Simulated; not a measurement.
**LuAs: what a change of element does**

Computed with an electronic-structure code (plane waves, PAW, 500 eV cutoff): r²SCAN, scalar-relativistic, spin polarisation where moments were expected, Gaussian smearing of 0.05 eV.

LuAs was relaxed to zero pressure in the WC-type structure, built from a prototype.

It takes space group P-6m2 (No. 187, hexagonal). Conventional cell: a = 3.913 Å, b = 3.913 Å, c = 3.579 Å, α = 90.00°, β = 90.00°, γ = 120.00°. Around Lu (site symmetry -6m2) lie 6 As at 2.88 Å. As (site symmetry -6m2) is surrounded by 6 Lu at 2.88 Å. Neighbours are those within 15 % of a site's shortest distance, so a longer bond may be listed from one end only.

Results for LuAs: a (Å) 3.913, c (Å) 3.579, V (Å³/atom) 23.72, shortest unlike bond (Å) 2.88, gap (eV) ≈0 (semimetal), B0 (GPa) 80.

**Question.** All As is replaced by Bi and the cell relaxed again in the same space group. What comes out?

**Answer.** LuBi: a (Å) 4.270, c (Å) 3.908, V (Å³/atom) 30.85, shortest unlike bond (Å) 3.15, gap (eV) ≈0 (semimetal), B0 (GPa) 56, E_f (eV/atom) -0.67.

The volume changes by +30.0 %, or +9.1 % in mean length, and the shortest unlike bond by 0.27 Å. The bulk modulus goes from 80.3 to 56.1 GPa. For As, Bi the 3 valence electrons of Lu just fill the anion's shell; these members are semimetals at this level, the bands touching or overlapping.

Whether LuAs and LuBi form in this structure isn't claimed. The heavy elements are treated without spin–orbit coupling. The PAW datasets were made for PBE. Semimetal marks a closed-shell electron count whose filled and empty bands touch or overlap (in eV, over the k-mesh); semilocal functionals overstate such overlaps, so the smaller ones may in fact be gaps. E_f is the formation energy from the elements run alike, at 0 K, without zero-point energy or dispersion between the molecules, chains or layers of the solid elements; it is good to about 0.01 eV/atom as a calculation.

All runs used the PAW datasets of the set soft_2.

Wall times with 2 atoms in the input, where recorded: r2SCAN fixed-volume relaxation (10 runs), 47 to 64 s each; r2SCAN single point (2 runs), 56 to 91 s each. They ran on 2 threads of Arm Neoverse V2. Launch command: `dft run input.yaml --threads 2 --pin off --max-ram 2662MiB --backend cpu --events-out ev --progress --plain --runs-dir out`. Each time covers all that its run computed. The hosts were shared, so the times are rough. The program was a development build.
